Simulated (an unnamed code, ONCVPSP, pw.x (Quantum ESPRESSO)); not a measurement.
**tungsten: does the ONCV potential hold in the solid?**

* Element: tungsten
* Generator: ONCVPSP 4.0.1
* Type: optimised norm-conserving Vanderbilt (ONCV)
* Functional: PBE
* Relativity: scalar-relativistic
* Frozen core: [Kr] 4d10 4f14
* Valence charge: 14
* Reference configuration: 5s2 5p6 5d4 6s1.75 (charge +0.25)
* Partial waves: 5s+6s: rc 1.50 bohr, ncon 4, nbas 8, qcut 6.2 1/bohr, 2 projectors; 5p: rc 1.90 bohr, ncon 4, nbas 8, qcut 6.6 1/bohr, 2 projectors, debl 4 Ha; 5d: rc 1.85 bohr, ncon 3, nbas 7, qcut 5 1/bohr, 2 projectors, debl 3.2 Ha
* Local potential: polynomial inside 1.50 bohr (lpopt 1, dvloc0 1 Ha)
* Core correction: Teter function fitted to the true core (icmod 2), fcfact 0.45

Crystal test: bcc W in pw.x 7.5, no spin, 14³ k-points, Fermi–Dirac smearing 0.01 Ry, cutoffs 170/680 Ry. The reference is all-electron LAPW (unnamed code) with the same functional, mesh and smearing; V0 and B0 come from Birch–Murnaghan fits to the pressures at five volumes. Errors are pseudo minus all-electron; Δ is the rms difference of the E(V) curves that follow from these fits, minima aligned, over ±6 % about the mean V0. Mesh and smearing are coarse, so the numbers serve the comparison and aren't converged zero-temperature values; the lattice is a test structure that the element need not adopt.

```json
{"V (Å³/atom)": "15.323", "P all-electron (GPa)": "17.51", "P pseudo (GPa)": "12.21"}
{"V (Å³/atom)": "15.727", "P all-electron (GPa)": "8.35", "P pseudo (GPa)": "3.45"}
{"V (Å³/atom)": "16.130", "P all-electron (GPa)": "0.30", "P pseudo (GPa)": "-4.26"}
{"V (Å³/atom)": "16.533", "P all-electron (GPa)": "-6.79", "P pseudo (GPa)": "-11.04"}
{"V (Å³/atom)": "16.936", "P all-electron (GPa)": "-13.02", "P pseudo (GPa)": "-16.99"}
```

All-electron: a0 = 3.184 Å (V0 = 16.15 Å³/atom), B0 = 300.6 GPa.

Pseudopotential: mean pressure error (GPa): -4.60; a0 (Å): 3.168; a0 error (%): -0.51; B0 error (%): +1.9; Δ (meV/atom): 16.3. This is a poor potential for the solid.

At the middle volume, how do free energy and pressure move when the wave cutoff is lowered (ecutrho kept at four times it)?

```json
{"cutoff (Ry)": "76", "shift of F (meV/atom)": "+34.5", "shift of P (GPa)": "-0.04"}
{"cutoff (Ry)": "102", "shift of F (meV/atom)": "+18.6", "shift of P (GPa)": "-0.35"}
{"cutoff (Ry)": "136", "shift of F (meV/atom)": "+8.9", "shift of P (GPa)": "-0.26"}
```

The run at the middle volume (104 k-points, 8 iterations) took about 2.3 min on one core of a shared host (Intel(R) Xeon(R) Processor @ 2.60GHz, 24 threads, 31 GiB, load 11).
